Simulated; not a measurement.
## In₃GaAs₄ polymorphs, one row open

These are results of DFT PBE, scalar-relativistic, plane waves, PAW, not measurements. All cells share a 420 eV cutoff and Γ-centred k meshes spaced about 0.3 Å⁻¹ or finer (0.25 for metals, 2π included). No spin polarisation.

These are static total energies at zero pressure. Rows are sorted by volume; energies count from the lowest form computed. Coordination counts As atoms around Ga and In (those within 1.25 times the shortest such distance or 1.15 times the sum of covalent radii, 1.27 where that leaves under three).

```csv
row,form,source,atoms,coordination,V (Å³/atom),gap on mesh (eV),ΔE (meV/atom)
1,I-42m,invented,8,"In 4, Ga 4",28.0,0,0
2,Pmm2,invented,8,"In 4, Ga 4",28.0,0,4
3,P-43m,invented,8,"In 4, Ga 4",28.1,0,6
4,P-4m2,invented,8,"In 4, Ga 4",28.1,0,8
5,P3m1,invented,8,"In 4, Ga 4",28.1,0,?
6,R3m,invented,8,"In 4, Ga 4",28.1,0,13
```

The cell of row 5:

```
CELL_PARAMETERS angstrom
4.28797 0.00000 0.00000
-2.14398 3.71349 0.00000
0.00000 0.00000 14.13680
ATOMIC_POSITIONS crystal
In 0.00000 0.00000 0.74933
In 0.33333 0.66667 0.00539
In 0.33333 0.66667 0.49312
Ga 0.00000 0.00000 0.24914
As 0.00000 0.00000 0.07206
As 0.00000 0.00000 0.56005
As 0.33333 0.66667 0.30283
As 0.33333 0.66667 0.81609
```

Problem. How far above the lowest form does the open row lie?

Solution. 23 meV/atom, which puts it above row 6, the highest in the table. Counting As atoms around Ga and In, row 5 and the lowest form (row 1) both have In 4, Ga 4.

An observed structure of this formula, if there is one, may be missing.

The zero gap of I-42m, P-43m, P-4m2, R3m, P3m1 may come from the functional, which often closes small gaps. Cells relaxed within their symmetry can be saddle points. Some types were kept out of the candidates beforehand, so the set may lack a known form.

All six forms keep fourfold coordination and nearly the same volume, so the energy spread reflects cation order and layer stacking rather than a change of bonding type. In P3m1 the coordinates show a wurtzite-like stacking in which Ga fills one entire cation layer out of four. That layer must share its in-plane lattice with the larger In, which stretches its Ga–As bonds, while I-42m probably lets the As atoms shift to accommodate both bond lengths more easily. Hexagonal stacking adds a further cost, since bulk InAs and GaAs both prefer zincblende; this suggests why P3m1, at 23 meV/atom, lies above even R3m. The zero gap of Pmm2 is no better evidence of a metal than the others: In-rich (In,Ga)As alloys are direct-gap semiconductors, and PBE tends to place their s-like conduction-band minimum too low relative to the As p valence states. The ranking doesn't show whether any of these ordered forms is stable against separation into InAs and GaAs.

Time and hardware: 12 of the runs behind this (PBE cell relaxation; inputs of 8 atoms) took 32 s to 9 min of wall time each (median 2.5 min), on 1 to 4 threads of Arm Neoverse V1. Launch command of the longest: `dft run input.yaml --threads 1 --pin off --max-ram 2560MiB --backend cpu --events-out ev --progress --plain --runs-dir out`. The hosts were shared, and the program was a development build.
